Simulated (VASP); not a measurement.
# TiO₂: relaxation of the atoms

TiO₂, P1 (no. 1), 3 atoms in the cell. PBE; PAW potentials Ti_sv, O (PBE set).

What the run is for: geometry.

## Input

INCAR:
```
SYSTEM = TiO2
GGA = PE
ISMEAR = 0
SIGMA = 0.03
LWAVE = .FALSE.
LCHARG = .FALSE.
ISIF = 2
NSW = 120
PREC = Accurate
LASPH = .TRUE.
LREAL = .FALSE.
ALGO = Normal
EDIFF = 1E-7
NELM = 120
GGA_COMPAT = .FALSE.
IBRION = 2
EDIFFG = -0.002
NELMIN = 4
ENCUT = 640
EFERMI = MIDGAP
KPAR = 8
```

KPOINTS:
```
Automatic mesh
0
Gamma
  9 9 9
  0 0 0
```

POSCAR:
```
TiO2
1.0
    1.4973312015      0.8644845722      6.9815443949
   -1.4973312015      0.8644845722      6.9815443949
    0.0000000000     -1.7289691445      6.9815443949
Ti O
1 2
Direct
    0.0069310000      0.0041530000     -0.0103940000
    0.3692890000      0.3886340000      0.3799230000
    0.6298780000      0.6140950000      0.6237580000
```

Commands:
```
cat potpaw_PBE.64/Ti_sv/POTCAR potpaw_PBE.64/O/POTCAR > POTCAR
mpirun -np 8 vasp_std > vasp.out
```

## Result

- Ionic steps: 15
- SCF steps in all: 103

Ionic steps:

| Step | Energy (eV) | Largest force (eV/A) | SCF steps |
|---|---|---|---|
| 1 | -26.47893 | 0.7615 | 17 |
| 2 | -26.49970 | 0.2587 | 10 |
| 3 | -26.49976 | 0.2277 | 6 |
| 4 | -26.50158 | 0.1010 | 9 |
| 5 | -26.50175 | 0.0605 | 6 |
| 6 | -26.50195 | 0.0251 | 6 |
| 7 | -26.50197 | 0.0244 | 6 |
| 8 | -26.50202 | 0.0220 | 5 |
| 9 | -26.50214 | 0.0154 | 6 |
| 10 | -26.50225 | 0.0145 | 7 |
| 11 | -26.50225 | 0.0160 | 5 |
| 12 | -26.50218 | 0.0542 | 6 |
| 13 | -26.50226 | 0.0046 | 6 |
| 14 | -26.50225 | 0.0099 | 4 |
| 15 | -26.50226 | 0.0009 | 4 |

VASP 6.6.1 took 1108 s on 8 cores (Intel Xeon 6975P-C (Granite Rapids)), a shared host.
